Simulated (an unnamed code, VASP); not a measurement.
# Two plane-wave programs on CuO

INCAR

```
SYSTEM = CuO
PREC = Accurate
ENCUT = 520
EDIFF = 1E-6
ISMEAR = -1
SIGMA = 0.05
LREAL = .FALSE.
LASPH = .TRUE.
NELM = 80
ALGO = Normal
ISIF = 2
LWAVE = .FALSE.
LCHARG = .TRUE.
GGA = PE
LELF = .TRUE.
LVHAR = .TRUE.
NBANDS = 16
```

The input KPOINTS:

```
regular mesh
0
G
  9 9 8
  0 0 0
```

The input POSCAR:

```
CuO
1.0
    2.5525506100      0.0000000000      0.0000000000
    0.0000000000      2.5525506100      0.0000000000
    0.0000000000      0.0000000000      2.6546526344
Cu O
1 1
Direct
    0.0000000000      0.0000000000      0.0000000000
    0.5000000000      0.5000000000      0.5000000000
```

Contents of input.yaml:

```yaml
crystal:
  lattice:
    - [2.55255061, 0.0, 0.0]
    - [0.0, 2.55255061, 0.0]
    - [0.0, 0.0, 2.6546526344]
  atoms:
    - { symbol: Cu, position: [0.0, 0.0, 0.0] }
    - { symbol: O, position: [0.5, 0.5, 0.5] }
hamiltonian:
  xc: pbe
  pseudopotentials: { kind: paw }
kpoints:
  mp_grid: { grid: [9, 9, 8] }
  band_path:
    path:
      - [[0.0, 0.0, 0.0], [0.0, 0.5, 0.0], [0.5, 0.5, 0.0], [0.0, 0.0, 0.0], [0.0, 0.0, 0.5], [0.0, 0.5, 0.5], [0.5, 0.5, 0.5], [0.0, 0.0, 0.5]]
      - [[0.0, 0.5, 0.0], [0.0, 0.5, 0.5]]
      - [[0.5, 0.5, 0.0], [0.5, 0.5, 0.5]]
    npoints: 14
scf:
  occupations: { method: fermi_dirac, width: 0.05 }
  n_extra_bands: 6
output:
  forces: true
  stress: true
  eigenvalues: true
  fatbands: false
```

Measurements of this composition are mostly on another form, of space group No. 15.

Alike in both runs: functional PBE; k mesh 9 × 9 × 8; occupations fermi-dirac, width 0.05 eV; no spin polarisation.

|  | VASP | unnamed code |
| --- | --- | --- |
| version | VASP 6.6.1 | unnamed code |
| potentials or method | VASP PAW PBE potentials, release 64 (Cu, O) | unnamed-code PAW |
| plane-wave cutoff (eV) | 520 | 420 |
| valence electrons in the cell | 17 | 25 |
| task | single point | band structure |

```csv
,VASP,unnamed code,unnamed code less VASP
gap on the k mesh at the Fermi level (eV),none,none,-
pressure (GPa),11.6,11.5,-0.10
largest component of the traceless stress (GPa),7.63,7.66,+0.025
```

A gap of «none» marks a metal or a gap that the smearing closes. The two sets of potentials don't hold the same shells in valence.

Caveats: an odd number of electrons without spin polarisation forces a metal; a magnetic or distorted state may lie lower; the run has no spin polarisation; semilocal functionals often make such compounds metallic where correlation or magnetic order opens a gap, which also shifts bond lengths; the pressure holds a Pulay correction of +0.8 GPa for the finite cutoff (unnamed code).

How long it took:

- unnamed code: 1.6 s of wall time on 2 threads of an Arm Neoverse V1, started by `dft run input.yaml --threads 2 --pin off --max-ram 5632MiB --backend cpu --events-out ev --progress --plain --runs-dir out`.

Each time is that of a single run on a host shared with other jobs, which can slow it. A run may also have computed things that aren't shown. The unnamed code was a development build.
